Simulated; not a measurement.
Theory: DFT PBE, scalar-relativistic, plane waves, PAW. Settings: cutoff 420 eV, Γ-centred meshes spaced at most about 0.3 Å⁻¹, and about 0.25 Å⁻¹ or finer for metals (2π included), Gaussian smearing. No spin polarisation.

All energies are static (0 K, no zero-point motion).

Problem. Order these relaxed structures of Y3NbO by energy, lowest first, with the energy over the lowest of them.
A.

```
Y Nb O
1.0
     4.76092    0.00000    0.00000
     0.00000    4.76092    0.00000
     0.00000    0.00000    4.76092
Y Nb O
3 1 1
Cartesian
  2.3805 2.3805 0.0000
  2.3805 0.0000 2.3805
  0.0000 2.3805 2.3805
  0.0000 0.0000 0.0000
  2.3805 2.3805 2.3805
```

B.

```
Y Nb O
1.0
     6.65118    0.00000    0.00000
    -3.32559    5.76009    0.00000
     0.00000    0.00000    3.83523
Y Nb O
3 1 1
Direct
  0.50000 0.00000 0.50000
  0.00000 0.50000 0.50000
  0.50000 0.50000 0.50000
  0.00000 0.00000 0.50000
  0.00000 0.00000 0.00000
```

C.

```
Y Nb O
1.0
     3.29753    0.00000    0.00000
     0.00000    3.29753    0.00000
     0.00000    0.00000   10.25211
Y Nb O
3 1 1
Direct
  0.50000 0.50000 0.71100
  0.50000 0.50000 0.28900
  0.00000 0.00000 0.00000
  0.00000 0.00000 0.50000
  0.50000 0.50000 0.00000
```

Solution. A (0 meV/atom), C (39 meV/atom), B (951 meV/atom). Forms: A antiperovskite type, Pm-3m; C P4/mmm; B P6/mmm. Counting Nb or Y atoms around O (for each partner element, those within 1.25 times its shortest distance or 1.15 times the sum of covalent radii, where it is the nearest in units of that sum or under 1.3): A has O 6; C has O 4; B has O 2. All come from invented guesses. Shaken at random and relaxed again, A came back.

A magnetic state wasn't ruled out in cells without spin, among them Pm-3m, P4/mmm, P6/mmm. Cells without such a test can be saddle points. Some structure types and database cells were kept out of the candidates from the start, so a known form may be missing.
